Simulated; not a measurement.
Method: DFT PBE, scalar-relativistic, plane waves, PAW. Cutoff 420 eV, Γ-centred meshes of about 0.25 Å⁻¹ or finer for metals and 0.3 Å⁻¹ for insulators (2π included), Gaussian smearing. No spin polarisation.

This relaxed TeSe3 cell comes from a structure search over trial cells.

```xyz
4
Lattice="2.9239 -4.1432 0.0000 2.9239 4.1432 0.0000 0.0000 0.0000 4.1420" Properties=species:S:1:pos:R:3 pbc="T T T"
Te    0.0000    0.0000    2.0710
Se    2.9239    0.0000    2.0710
Se    2.9239   -2.0589    0.0000
Se    2.9239    2.0589    0.0000
```

Wave vectors count in units of this cell's reciprocal vectors.

**Question.** Is it a true minimum?

**Answer.** It is unstable on this q mesh. The phonons on a 2×2×2 q mesh of the computed 4-atom cell go imaginary, to 68i cm⁻¹ at q = (0.00, -0.50, -0.50). (Phonon run: 8×8×8 k mesh, Gaussian smearing of 0.10 eV.) A kick in a repeat of the cell lowered it by 12 meV/atom on a coarse mesh, into C2/m, which no converged run confirmed. The optical modes at Γ run from 61 to 160 cm⁻¹, and the highest mode on the mesh lies at 180 cm⁻¹. Around Te lie 6 Se at 2.92–2.94 Å; around Se on a site of symmetry mmm lie 4 Se at 2.92 Å and 2 Te at 2.92 Å; Se on a site of symmetry m2m has 4 Se at 2.92 Å and 2 Te at 2.94 Å. The phonon run warned that its eigensolver hadn't fully converged.

These runs have no spin–orbit coupling, which can matter for Te. Phonons of metals hang on the k mesh and the smearing.

Wall times, where recorded: PBE cell relaxation (4 atoms), 3.7 min on one thread; PBE phonon run, 18 min on 3 threads. They ran on Arm Neoverse V1. Launch command of the longer: `dft run input.yaml --threads 3 --pin off --max-ram 7680MiB --backend cpu --events-out ev --progress --plain --runs-dir out`. Each time covers all that its run computed. The hosts were shared, so the times are rough. The program was a development build.
